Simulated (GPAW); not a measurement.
# TmGa3Hg3As2N4 (P1) in GPAW: reference runs

Reference runs on TmGa3Hg3As2N4: the cell as given.

All numbers are computed with GPAW 26.7.0; they aren't measurements. Logs are shortened: lines on timing, memory, paths and dates and some standing lists are left out, and cuts for length are marked. The log counts tension as positive stress, the text compression.

### 1 The structure

The typed cell holds 13 atoms: a = 3.363 Å, b = 8.241 Å, c = 9.982 Å, α = 105.61°, β = 91.80°, γ = 90.18°.

The cell was built by a generator and needn't be a form met in nature.

### 2 Single point, PBE, collinear spin, ferromagnetic start

run.py

```python
from ase import Atoms
from ase.dft.bandgap import bandgap
from ase.io import write
from ase.units import Bohr, GPa
from ase.parallel import parprint
from gpaw import GPAW, PW
from gpaw.elf import elf_from_dft_calculation

atoms = Atoms(['Tm', 'Ga', 'Ga', 'Ga', 'Hg', 'Hg', 'Hg', 'As', 'As', 'N', 'N', 'N', 'N'],
              cell=[[3.36294, 0.00346, 0.02977],
                    [-0.03551, 8.24073, 0.05764],
                    [-0.39593, -2.755, 9.58632]],
              scaled_positions=[[0.29569, 0.82459, 0.68871],
                                [0.28265, 0.21088, 0.5578],
                                [0.77338, 0.85541, 0.45033],
                                [0.77789, 0.45782, 0.49454],
                                [0.61098, 0.75306, 0.19135],
                                [0.27787, 0.25455, 0.19021],
                                [0.8092, 0.40538, 0.86598],
                                [0.29669, 0.15454, 0.9294],
                                [0.32387, 0.68842, 0.9374],
                                [0.79019, 0.31802, 0.62838],
                                [0.78462, 0.69664, 0.57457],
                                [0.27821, 0.97297, 0.52953],
                                [0.26913, 0.35128, 0.40607]],
              pbc=True)
atoms.set_initial_magnetic_moments([2.0, 0.0, 0.0, 0.0, 0.0, 0.0, 0.0, 0.0, 0.0, 0.0, 0.0, 0.0, 0.0])

calc = GPAW(mode=PW(800),
            xc='PBE',
            kpts={'size': (8, 4, 3), 'gamma': True},
            occupations={'name': 'fermi-dirac', 'width': 0.05},
            nbands=83,
            convergence={'density': 1e-05, 'energy': 1e-05},
            maxiter=150,
            txt='gpaw.txt')
atoms.calc = calc
energy = atoms.get_potential_energy()
forces = atoms.get_forces()
stress = atoms.get_stress()
calc.write('gs.gpw')
write('result.traj', atoms)
parprint(f'Energy: {energy:.6f} eV')
parprint('Forces (eV/A):')
parprint(forces.round(4))
parprint('Stress (GPa):', (stress / GPa).round(3))
parprint('Moments:', calc.get_magnetic_moments().round(3))
parprint('Fermi level:', round(calc.get_fermi_level(), 4), 'eV')
parprint(f'Gap: {bandgap(calc)[0]:.4f} eV, direct: {bandgap(calc, direct=True)[0]:.4f} eV')

# fields on the real-space grid
write('density.cube', atoms, data=calc.get_pseudo_density() * Bohr**3)
write('potential.cube', atoms, data=calc.get_electrostatic_potential())
write('spin.cube', atoms, data=(calc.get_pseudo_density(spin=0) - calc.get_pseudo_density(spin=1)) * Bohr**3)
write('elf.cube', atoms, data=elf_from_dft_calculation(calc).data)
```

Potentials or basis: GPAW PAW data sets (gpaw-data 1.2.1), pw.

Started as:

```console
> OMP_NUM_THREADS=1 mpirun -n 4 gpaw python run.py
```

gpaw.txt:

```text
__  _  _
 | _ |_)|_||  |
 |__||  | ||/\| - 26.7.0

Input parameters:
  mode=PW(ecut=800.0),
  convergence={'density': 1e-05, 'energy': 1e-05},
  kpts=MonkhorstPack(size=(8, 4, 3), gamma=True),
  maxiter=150,
  nbands=83,
  occupations=Occupations(name='fermi-dirac', width=0.05),
  xc=XC(name='PBE')

Diagonalizing LCAO Hamiltonian
Converting LCAO to pw mode

          As

       As  TmHg
            N  N
                Ga
             NGa
        Ga
         N    Hg

         Hg

Atoms  # Å, Bohr magnetons
|    | symbol |        x |         y |        z |    initial magnetic moments |
|----|--------|----------|-----------|----------|-----------------------------|
|  0 |     Tm | 0.692426 |  4.898851 | 6.658527 | ( 0.0000,  0.0000,  2.0000) |
|  1 |     Ga | 0.722197 |  0.202044 | 5.367819 | ( 0.0000,  0.0000,  0.0000) |
|  2 |     Ga | 2.392156 |  5.811220 | 4.389337 | ( 0.0000,  0.0000,  0.0000) |
|  3 |     Ga | 2.403937 |  2.413005 | 4.790365 | ( 0.0000,  0.0000,  0.0000) |
|  4 |     Hg | 1.952187 |  5.680709 | 1.895938 | ( 0.0000,  0.0000,  0.0000) |
|  5 |     Hg | 0.850111 |  1.574611 | 1.846358 | ( 0.0000,  0.0000,  0.0000) |
|  6 |     Hg | 2.364029 |  0.957652 | 8.349017 | ( 0.0000,  0.0000,  0.0000) |
|  7 |     As | 0.624286 | -1.285948 | 8.927266 | ( 0.0000,  0.0000,  0.0000) |
|  8 |     As | 0.693565 |  3.091667 | 9.035539 | ( 0.0000,  0.0000,  0.0000) |
|  9 |      N | 2.397274 |  0.892264 | 6.065706 | ( 0.0000,  0.0000,  0.0000) |
| 10 |      N | 2.386403 |  4.160597 | 5.571524 | ( 0.0000,  0.0000,  0.0000) |
| 11 |      N | 0.691397 |  6.560091 | 5.140608 | ( 0.0000,  0.0000,  0.0000) |
| 12 |      N | 0.731819 |  1.777012 | 3.920977 | ( 0.0000,  0.0000,  0.0000) |

Unit cell  # Å
| periodic |         x |         y |        z |  lengths |     angles |
|----------|-----------|-----------|----------|----------|------------|
|      yes |  3.362940 |  0.003460 | 0.029770 | 3.363074 | 105.610370 |
|      yes | -0.035510 |  8.240730 | 0.057640 | 8.241008 |  91.801963 |
|      yes | -0.395930 | -2.755000 | 9.586320 | 9.982200 |  90.184382 |

Number of symmetries: 1
Symmetry operations  # r_c * U_cc + t_c -> r_c
|   | kind |            matrix            |
|---|------|------------------------------|
| 0 |  E   |  1, 0, 0,  0, 1, 0,  0, 0, 1 |

BZ-sampling:
  Number of BZ points: 96
  Number of IBZ points: 50

  Monkhorst-Pack size: [8, 4, 3]
  Monkhorst-Pack shift: [0.0625, 0.125, 0.0]

K-points  # in reciprocal-cell coordinates
|     |                                coordinates |     weight |
|-----|--------------------------------------------|------------|
|   0 | (  0.00000000,   0.00000000,   0.00000000) | 0.01041667 |
|   1 | (  0.00000000,   0.00000000,   0.33333333) | 0.02083333 |
|   2 | (  0.00000000,   0.25000000,  -0.33333333) | 0.02083333 |
|   3 | (  0.00000000,   0.25000000,   0.00000000) | 0.02083333 |
|   4 | (  0.00000000,   0.25000000,   0.33333333) | 0.02083333 |
|   5 | (  0.00000000,   0.50000000,   0.00000000) | 0.01041667 |
|   6 | (  0.00000000,   0.50000000,   0.33333333) | 0.02083333 |
|   7 | (  0.12500000,  -0.25000000,  -0.33333333) | 0.02083333 |
|   8 | (  0.12500000,  -0.25000000,   0.00000000) | 0.02083333 |
|   9 | (  0.12500000,  -0.25000000,   0.33333333) | 0.02083333 |
| ... |                                            |            |
|  49 | (  0.50000000,   0.50000000,   0.33333333) | 0.02083333 |

Plane wave coefficients: 13724
Cutoff: 800.0 eV

Spin-components: 2 (collinear spins)
Bands:           83
Projectors:      71
Spin-degeneracy: 1
Datatype:        complex128

Parallelization:
  kpt:    4
  domain: 1
  band:   1

Density:
  Valence electrons: 116.0
  Components: 2
  Grid points: [24 54 70]
  Charge: 0.0  # |e|

Potential:
  Grid points: [24 54 70]

species:
  Tm:
    name:    Thulium
    Z:       69.0
    valence: 23
    core:    46
    charge:  0.0  # [|e|]
    compensation charges:
      type: gauss
      rc: 0.35  # [Å]
      lmax: 2
    cutoffs:
      filter: 1.17  # [Å]
      core: 1.68  # [Å]
    projectors
    | kind |    occ | energy [eV] | rcut [Å] |
    |------|--------|-------------|----------|
    |   5s |  2.000 |     -53.378 |    1.164 |
    |   6s |  2.000 |      -3.876 |    1.164 |
    |   5p |  6.000 |     -26.904 |    1.164 |
    |   6p |  0.000 |      -1.121 |    1.164 |
    |   5d |  0.000 |      -0.790 |    1.164 |
    |   4f | 13.000 |      -3.087 |    1.164 |
    |    d |        |      26.422 |    1.164 |
    |    f |        |      24.124 |    1.164 |

    Using partial waves for Tm as LCAO basis

  Ga:
    name:    Gallium
    Z:       31.0
    valence: 3
    core:    28
    charge:  0.0  # [|e|]
    compensation charges:
      type: gauss
      rc: 0.37  # [Å]
      lmax: 2
    cutoffs:
      filter: 2.06  # [Å]
      core: 4.17  # [Å]
    projectors
    | kind |    occ | energy [eV] | rcut [Å] |
    |------|--------|-------------|----------|
    |   4s |  2.000 |      -8.945 |    1.164 |
    |   4p |  1.000 |      -2.580 |    1.164 |
    |    s |        |      18.266 |    1.164 |
    |    p |        |      24.631 |    1.164 |
    |    d |        |       0.000 |    1.164 |

    Using partial waves for Ga as LCAO basis

  Hg:
    name:    Mercury
    Z:       80.0
    valence: 18
    core:    62
    charge:  0.0  # [|e|]
    compensation charges:
      type: gauss
      rc: 0.41  # [Å]
      lmax: 2
    cutoffs:
      filter: 2.17  # [Å]
      core: 2.06  # [Å]
    projectors
    | kind |    occ | energy [eV] | rcut [Å] |
    |------|--------|-------------|----------|
    |   6s |  2.000 |      -6.783 |    1.307 |
    |   5p |  6.000 |     -66.572 |    1.291 |
    |   6p |  0.000 |      -1.056 |    1.291 |
    |   5d | 10.000 |      -9.891 |    1.302 |
    |    s |        |      20.429 |    1.307 |
    |    d |        |      17.320 |    1.302 |

    Using partial waves for Hg as LCAO basis

  As:
    name:    Arsenic
    Z:       33.0
    valence: 5
    core:    28
    charge:  0.0  # [|e|]
    compensation charges:
      type: gauss
      rc: 0.33  # [Å]
      lmax: 2
    cutoffs:
      filter: 1.87  # [Å]
      core: 2.96  # [Å]
    projectors
    | kind |    occ | energy [eV] | rcut [Å] |
    |------|--------|-------------|----------|
    |   4s |  2.000 |     -14.487 |    1.058 |
    |   4p |  3.000 |      -5.196 |    1.058 |
    |    s |        |      12.725 |    1.058 |
    |    p |        |      22.016 |    1.058 |
    |    d |        |       0.000 |    1.058 |

    Using partial waves for As as LCAO basis

  N:
    name:    Nitrogen
    Z:       7.0
    valence: 5
    core:    2
    charge:  0.0  # [|e|]
    compensation charges:
      type: gauss
      rc: 0.18  # [Å]
      lmax: 2
    cutoffs:
      filter: 1.11  # [Å]
      core: 0.96  # [Å]
    projectors
    | kind |    occ | energy [eV] | rcut [Å] |
    |------|--------|-------------|----------|
    |   2s |  2.000 |     -18.583 |    0.603 |
    |   2p |  3.000 |      -7.089 |    0.529 |
    |    s |        |       8.629 |    0.603 |
    |    p |        |      20.123 |    0.529 |
    |    d |        |       0.000 |    0.577 |

    Using partial waves for N as LCAO basis

Reference energy: -2256242.378634  # eV

eigensolver:
  PPCG
  Converge bands: occupied
  niter=2

density mixing:
  MSR1-Mixer
  Pratt-step length: 0.05
  Maximum mixing coefficient: 0.75
  Old densities: 10
  SVD Regularization: 0.005
  Good broyden scale: 1.0
  Trust region scale: 1.0
  Backstep threshold: 4.0
  History deletion threshold: 6.0
  Fourier metric: weight=20.0, sigma=0.015

occupation numbers:
  Fermi-Dirac:
    width: 0.0500  # eV

poisson solver:
  ecut: 6400.0  # eV

xc functional:
  name: PBE with 2 nearest neighbor stencil

convergence criteria:
- Maximum integral of absolute [dens]ity change: 1e-05 electrons / valence electron
- Maximum [total energy] change in last 3 cyles: 1e-05 eV / valence electron
- Maximum integral of absolute [eigenst]ate change: 4e-08 eV^2 / valence electron
maximum number of iterations: 150

SCF iterations
|iter     | |      energy | eigst |  dens |  magmom |
|---------|-|-------------|-------|-------|---------|
|iter:   1| |  -89.502395 | +0.22 |       |  +1.8225|
|iter:   2| |  -74.112150 | -1.04 | -0.83 |  +1.7397|
|iter:   3| | -184.534612 | +0.35 | -0.90 |  +0.9051|
|iter:   4| |  -60.580821 | +0.81 | -0.63 |  +1.1032|
|iter:   5| |  -58.813740 | -0.73 | -1.17 |  +1.0269|
|iter:   6| |  -56.586130 | -1.53 | -1.20 |  +0.7030|
|iter:   7| |  -56.571341 | -2.62 | -1.48 |  +0.8609|
|iter:   8| |  -56.775212 | -2.33 | -1.52 |  +1.2631|
|iter:   9| |  -56.716795 | -2.51 | -1.62 |  +1.4263|
|iter:  10| |  -56.704631 | -2.81 | -1.90 |  +1.5854|
|iter:  11| |  -56.701413 | -3.41 | -2.07 |  +1.6600|
|iter:  12| |  -56.697759 | -3.63 | -2.10 |  +1.7270|
|iter:  13| |  -56.696852 | -4.04 | -2.33 |  +1.7692|
|iter:  14| |  -56.697868c| -4.29 | -2.64 |  +1.8020|
|iter:  15| |  -56.697633c| -4.80 | -2.90 |  +1.8003|
|iter:  16| |  -56.697808c| -5.45 | -3.18 |  +1.7996|
|iter:  17| |  -56.697759c| -6.01 | -3.31 |  +1.8000|
|iter:  18| |  -56.697930c| -5.74 | -3.47 |  +1.7993|
|iter:  19| |  -56.697971c| -5.91 | -3.58 |  +1.7987|
|iter:  20| |  -56.697892c| -6.56 | -3.84 |  +1.7984|
|iter:  21| |  -56.697977c| -6.65 | -4.10 |  +1.7989|
|iter:  22| |  -56.697944c| -7.23 | -4.20 |  +1.7989|
|iter:  23| |  -56.697947c| -7.65c| -4.50 |  +1.7990|
|iter:  24| |  -56.697955c| -7.79c| -4.56 |  +1.7990|
|iter:  25| |  -56.697951c| -8.01c| -4.83 |  +1.7990|
|iter:  26| |  -56.697951c| -8.09c| -5.14c|  +1.7990|

Converged in 26 steps
Energy contributions relative to reference atoms: (reference = -2256242.378634)

Energy contributions:
  Kinetic:          82.432898
  Coulomb:         -66.843835
  Zero:             -4.933954
  External:          0.000000
  Xc:              -67.292676
  Entropy:          -0.120768
  Spinorbit:         0.000000
  ----------------------------
  Free energy:     -56.758335
  Extrapolated:    -56.697951

dipole moment: (1.672664, 8.397210, 22.145199)  # |e|*Ang

Total magnetic moment: (0.000000, 0.000000, 1.799010)

Local magnetic moments
|        x |        y |        z |
|----------|----------|----------|
| 0.000000 | 0.000000 | 1.581053 |  # Tm   0
| 0.000000 | 0.000000 | 0.001463 |  # Ga   1
| 0.000000 | 0.000000 | 0.002465 |  # Ga   2
| 0.000000 | 0.000000 | 0.001223 |  # Ga   3
| 0.000000 | 0.000000 | 0.006529 |  # Hg   4
| 0.000000 | 0.000000 | 0.000465 |  # Hg   5
| 0.000000 | 0.000000 | 0.000156 |  # Hg   6
| 0.000000 | 0.000000 | 0.001227 |  # As   7
| 0.000000 | 0.000000 | 0.012138 |  # As   8
| 0.000000 | 0.000000 | 0.005580 |  # N    9
| 0.000000 | 0.000000 | 0.031095 |  # N   10
| 0.000000 | 0.000000 | 0.018246 |  # N   11
| 0.000000 | 0.000000 | 0.004286 |  # N   12

Fermi level: 4.864
Eigenvalues  # (at kpt = [0.000, 0.000, 0.000])
| band index |      eig [eV] | occ [0-1] |      eig [eV] | occ [0-1] |
|------------|---------------|-----------|---------------|-----------|
|          0 |       -58.836 |     1.000 |       -58.835 |     1.000 |
|        ... |               |           |               |           |
|         49 |         3.536 |     1.000 |         3.879 |     1.000 |
|         50 |         3.564 |     1.000 |         4.172 |     1.000 |
|         51 |         3.578 |     1.000 |         4.652 |     0.986 |
|         52 |         3.650 |     1.000 |         4.699 |     0.965 |
|         53 |         3.665 |     1.000 |         4.719 |     0.948 |
|         54 |         3.713 |     1.000 |         4.768 |     0.872 |
[... 8 lines left out ...]
|         63 |         8.029 |     0.000 |         8.063 |     0.000 |
|         64 |         8.331 |     0.000 |         8.356 |     0.000 |
|        ... |               |           |               |           |
|         82 |        14.066 |     0.000 |        14.088 |     0.000 |

No gap
No difference between direct/indirect transitions

Forces  # eV/Ang
|        x |        y |        z |
|----------|----------|----------|
|  0.01251 |  0.15654 |  0.90453 |  # Tm   0
|  0.00581 |  0.10789 | -0.23573 |  # Ga   1
| -0.02525 | -0.09465 | -0.11181 |  # Ga   2
|  0.00852 |  0.21210 | -0.12912 |  # Ga   3
|  0.01720 | -0.02469 |  0.02246 |  # Hg   4
|  0.00152 |  0.01575 |  0.05308 |  # Hg   5
| -0.00159 | -0.00914 | -0.10799 |  # Hg   6
| -0.00108 | -0.01924 |  0.05180 |  # As   7
| -0.02840 | -0.00511 | -0.01604 |  # As   8
| -0.01269 |  0.05236 |  0.68650 |  # N    9
| -0.01475 | -0.11668 | -0.46685 |  # N   10
|  0.04371 | -0.06104 | -0.31391 |  # N   11
| -0.00447 | -0.21487 | -0.33763 |  # N   12

Stress tensor  # eV/Ang^3
|         x |         y |         z |
|-----------|-----------|-----------|
| -0.012630 |  0.000014 | -0.000752 |
|  0.000014 | -0.016708 | -0.002170 |
| -0.000752 | -0.002170 | -0.014471 |

# Writing to gs.gpw (mode='')
```

It took 20 min on 4 MPI ranks of AMD EPYC 7R43 (Zen 3), shared host; peak memory 1.1 GiB.

Results:

* Free energy: -56.7583 eV
* Pressure: 2.3 GPa
* Largest force: 0.918 eV/Å
* Band gap on the k mesh: none (metal or under the smearing width)
* Net moment: 1.80 μB per cell
* Site moments: Tm +1.58; Ga +0.00; Hg +0.01, +0.00; As +0.00, +0.01; N +0.01, +0.03, +0.02, +0.00 μB

Forces on the atoms (eV/Å):
```
Tm   0.013  0.157  0.905
Ga   0.006  0.108 -0.236
Ga  -0.025 -0.095 -0.112
Ga   0.009  0.212 -0.129
Hg   0.017 -0.025  0.022
Hg   0.002  0.016  0.053
Hg  -0.002 -0.009 -0.108
As  -0.001 -0.019  0.052
As  -0.028 -0.005 -0.016
N   -0.013  0.052  0.686
N   -0.015 -0.117 -0.467
N    0.044 -0.061 -0.314
N   -0.004 -0.215 -0.338
```

Stress tensor (GPa, compression positive):
```
2.02 0.00 0.12
0.00 2.68 0.35
0.12 0.35 2.32
```

Caveat: one-centre terms of the f shell are cut off; the magnetic or orbital state may not be the lowest; without U or exact exchange the f levels are misplaced, which can close gaps and shift moments and volumes. The run has no spin-orbit coupling, so splittings on Hg, Tm are missing.
